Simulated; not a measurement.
Method: DFT PBE, scalar-relativistic, plane waves, PAW. Settings: cutoff 420 eV, Γ-centred meshes spaced at most about 0.3 Å⁻¹, and about 0.25 Å⁻¹ or finer for metals (2π included), Gaussian smearing. No spin polarisation.

Each guess is relaxed in cell and atoms at zero pressure, on a coarse mesh first where it starts far from rest and then on a converged one. The steps can't lower the symmetry of the start, but it can rise. Energies are static (0 K, no zero-point motion).

Two unrelaxed guesses for Nb2Te2S:

A.

```cif
data_structure
_symmetry_space_group_name_H-M 'Cmmm'
_symmetry_Int_Tables_number 65
_cell_length_a 5.5375
_cell_length_b 8.2334
_cell_length_c 5.5945
_cell_angle_alpha 90.000
_cell_angle_beta 90.000
_cell_angle_gamma 90.000
_cell_volume 255.07
loop_
_atom_site_label
_atom_site_type_symbol
_atom_site_symmetry_multiplicity
_atom_site_Wyckoff_symbol
_atom_site_fract_x
_atom_site_fract_y
_atom_site_fract_z
_atom_site_occupancy
Nb1 Nb 4 g 0.77349 0.00000 0.00000 1
Te1 Te 4 e 0.25000 0.25000 0.00000 1
S1 S 2 d 0.00000 0.00000 0.50000 1
```

B.

```cif
data_structure
_symmetry_space_group_name_H-M 'I4/mmm'
_symmetry_Int_Tables_number 139
_cell_length_a 4.7259
_cell_length_b 4.7259
_cell_length_c 10.8569
_cell_angle_alpha 90.000
_cell_angle_beta 90.000
_cell_angle_gamma 90.000
_cell_volume 242.47
loop_
_atom_site_label
_atom_site_type_symbol
_atom_site_symmetry_multiplicity
_atom_site_Wyckoff_symbol
_atom_site_fract_x
_atom_site_fract_y
_atom_site_fract_z
_atom_site_occupancy
Nb1 Nb 4 e 0.50000 0.50000 0.12958 1
Te1 Te 4 d 0.00000 0.50000 0.25000 1
S1 S 2 a 0.00000 0.00000 0.00000 1
```

Question: Which guess leads to the lower structure, and by how much?

Answer: A ends lower, by 286 meV/atom. A: Cmmm at 25.5 Å³/atom → Cmmm at 30.5 Å³/atom; B: I4/mmm at 24.2 Å³/atom → I4/mmm at 24.6 Å³/atom. Counting S or Te atoms around Nb (for each partner element, those within 1.25 times its shortest distance or 1.15 times the sum of covalent radii, where it is the nearest in units of that sum or under 1.3), the end of A and the end of B both have Nb 4. End of A. Conventional cell: a = 6.375 Å, b = 10.965 Å, c = 4.364 Å. Nb is surrounded by 1 Nb at 2.36 Å, 2 S at 2.48 Å and 2 Te at 2.77 Å; Te is surrounded by 2 Nb at 2.77 Å and 2 Te at 3.19 Å; around S lie 4 Nb at 2.48 Å. End of B. Conventional cell: a = 4.684 Å, c = 11.219 Å. Nb has 1 Nb at 2.50 Å, 4 Te at 2.81 Å and 4 S at 3.54 Å; Te is surrounded by 4 Nb at 2.81 Å, 4 Te at 3.31 Å and 4 S at 3.65 Å; S has 8 Nb at 3.54 Å and 8 Te at 3.65 Å.

Ends held by symmetry can be saddle points. Neither end is the lowest form computed: that has space group P-3m1 (No. 164) and lies 0.70 eV/atom below the better end. Even the lowest of the cells shown lies +0.08 eV/atom against the elements. These runs have no spin–orbit coupling, which can matter for Te. Some types were kept out of the candidates beforehand, so the set may lack a known form.
